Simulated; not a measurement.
The calculation used an electronic-structure code, DFT PBE, scalar-relativistic, plane waves, PAW. All cells share a 420 eV cutoff and Γ-centred k meshes spaced about 0.3 Å⁻¹ or finer (0.25 for metals, 2π included). No spin polarisation.

This relaxed Li2Rh3 cell comes from a structure search over trial cells.

```cif
data_structure
_symmetry_space_group_name_H-M 'P 1'
_symmetry_Int_Tables_number 1
_cell_length_a 9.7199
_cell_length_b 9.7199
_cell_length_c 9.7199
_cell_angle_alpha 163.783
_cell_angle_beta 163.783
_cell_angle_gamma 23.012
_cell_volume 71.61
loop_
_atom_site_label
_atom_site_type_symbol
_atom_site_fract_x
_atom_site_fract_y
_atom_site_fract_z
_atom_site_occupancy
Li1 Li 0.18969 0.18969 0.00000 1
Li2 Li 0.81031 0.81031 0.00000 1
Rh1 Rh 0.40328 0.40328 0.00000 1
Rh2 Rh 0.59672 0.59672 0.00000 1
Rh3 Rh 0.00000 0.00000 0.00000 1
```

Task: Is this structure dynamically stable?

Result: As far as tested, yes. The phonons at Γ show no imaginary mode. (Phonon run: 16×16×16 k mesh, Gaussian smearing of 0.10 eV.) After random moves of the atoms it relaxes back. Other q points weren't tested. The optical modes at Γ run from 118 to 405 cm⁻¹. Li has 4 Rh at 2.63 Å, 4 Li at 2.74 Å and 4 Li at 3.01 Å; Rh on a site of symmetry 4mm has 4 Li at 2.63 Å and 8 Rh at 2.67–2.74 Å; Rh on a site of symmetry 4/mmm has 12 Rh at 2.67–2.74 Å.

Phonons of metals hang on the k mesh and the smearing.

Wall times, where recorded: PBE cell relaxation (5 atoms), 4.9 min on one thread; PBE phonon run, 41 min on 3 threads. They ran on Arm Neoverse V1. Launch command of the longer: `dft run input.yaml --threads 3 --pin off --max-ram 7680MiB --backend cpu --events-out ev --progress --plain --runs-dir out`. The times give a sense of scale, and aren't a controlled comparison. The hosts were shared, and the program was a development build.
